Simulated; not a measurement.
## Polymorphs of Ca4Ge2N

Theory: DFT PBE, scalar-relativistic, plane waves, PAW. All cells share a 420 eV cutoff and Γ-centred k meshes spaced at most about 0.3 Å⁻¹ (about 0.25 or finer for metals, 2π included). No spin polarisation.

The zero of energy is the elements' standard structures at the same level (N₂ as a molecule); no fitted shifts are applied.

These are static total energies at zero pressure. Larger cells and other orderings weren't all tried, so the list isn't exhaustive. For metals, differences of a few meV/atom aren't resolved. A magnetic state wasn't ruled out in cells without spin, among them I4/mmm, I-42m, P-62m, P4/mmm, P2/m.

Invented guesses were relaxed alike, and ends that match in structure were merged. ΔE counts from the first row. Coordination counts Ge or N atoms around Ca (for each partner element, those within 1.25 times its shortest distance or 1.15 times the sum of covalent radii, where it is the nearest in units of that sum or under 1.3; a plus sign parts groups by distance over the sum of covalent radii; a slash parts the counts of unlike sites).

| # | reached from | type and space group | atoms | Å³/atom | coordination | ΔE (meV/atom) | gap on mesh (eV) |
| --- | --- | --- | --- | --- | --- | --- | --- |
| 1 | a cell proposed by chemical analogy, changed on relaxing | I4/mmm (No. 139) | 7 | 24.7 | Ca 2+4/6 | 0 | 0.00 |
| 2 | Cu2WS4 type (I-42m) | I-42m (No. 121) | 7 | 25.5 | Ca 1+4 | 4 | 0.00 |
| 3 | random cell | P-62m (No. 189) | 7 | 24.1 | Ca 1+4/2+6 | 13 | 0.00 |
| 4 | a cell proposed by chemical analogy | P4/mmm (No. 123) | 7 | 24.4 | Ca 1+4/2+4 | 56 | 0.00 |
| 5 | KCr2S4 type (P2/m) | P2/m (No. 10) | 7 | 24.5 | Ca 4/5 | 129 | 0.00 |

The first two are tied within the noise. The first: Space group I4/mmm (No. 139), tetragonal, a = 4.884 Å, c = 14.483 Å. Ca on a site of symmetry mmm has 2 N at 2.44 Å and 4 Ge at 3.04 Å; Ca on a site of symmetry 4mm has 1 N at 2.39 Å, 1 Ge at 3.04 Å, 4 Ca at 3.41 Å and 4 Ge at 3.50 Å; Ge is surrounded by 5 Ca at 3.04 Å, 4 Ca at 3.50 Å, 1 Ge at 3.64 Å and 4 N at 3.90 Å; around N lie 6 Ca at 2.39–2.44 Å and 8 Ge at 3.90 Å. Its energy over the elements is −0.56 eV/atom. Whether it is stable depends on the other phases of the system, which aren't compared here. An observed structure of this formula, if there is one, may be missing.

```xyz
7
Lattice="-2.4419 2.4419 7.2417 2.4419 -2.4419 7.2417 2.4419 2.4419 -7.2417" Properties=species:S:1:pos:R:3 pbc="T T T"
Ca    2.4419    0.0000    0.0000
Ca    0.0000    2.4419    0.0000
Ca    0.0000    0.0000    2.3863
Ca    0.0000    0.0000   12.0972
Ge    0.0000    0.0000    9.0593
Ge    0.0000    0.0000    5.4242
N     0.0000    0.0000    0.0000
```

The second: Space group I-42m (No. 121), tetragonal, a = 7.618 Å, c = 6.148 Å. Around Ca lie 1 N at 2.22 Å, 2 Ge at 3.12 Å and 2 Ge at 3.35 Å; around Ge lie 2 Ge at 3.07 Å, 4 Ca at 3.12 Å, 4 Ca at 3.35 Å and 2 N at 3.81 Å; around N lie 4 Ca at 2.22 Å and 4 Ge at 3.81 Å. Counting Ge or N atoms around Ca, the first has Ca 2+4/6 and the second has Ca 1+4. Cells relaxed within their symmetry can be saddle points.

```cif
data_structure
_symmetry_space_group_name_H-M 'I-42m'
_symmetry_Int_Tables_number 121
_cell_length_a 7.6180
_cell_length_b 7.6180
_cell_length_c 6.1475
_cell_angle_alpha 90.000
_cell_angle_beta 90.000
_cell_angle_gamma 90.000
_cell_volume 356.77
loop_
_atom_site_label
_atom_site_type_symbol
_atom_site_symmetry_multiplicity
_atom_site_Wyckoff_symbol
_atom_site_fract_x
_atom_site_fract_y
_atom_site_fract_z
_atom_site_occupancy
Ca1 Ca 8 i 0.66685 0.66685 0.71179 1
Ge1 Ge 4 c 0.00000 0.50000 0.50000 1
N1 N 2 a 0.00000 0.00000 0.00000 1
```
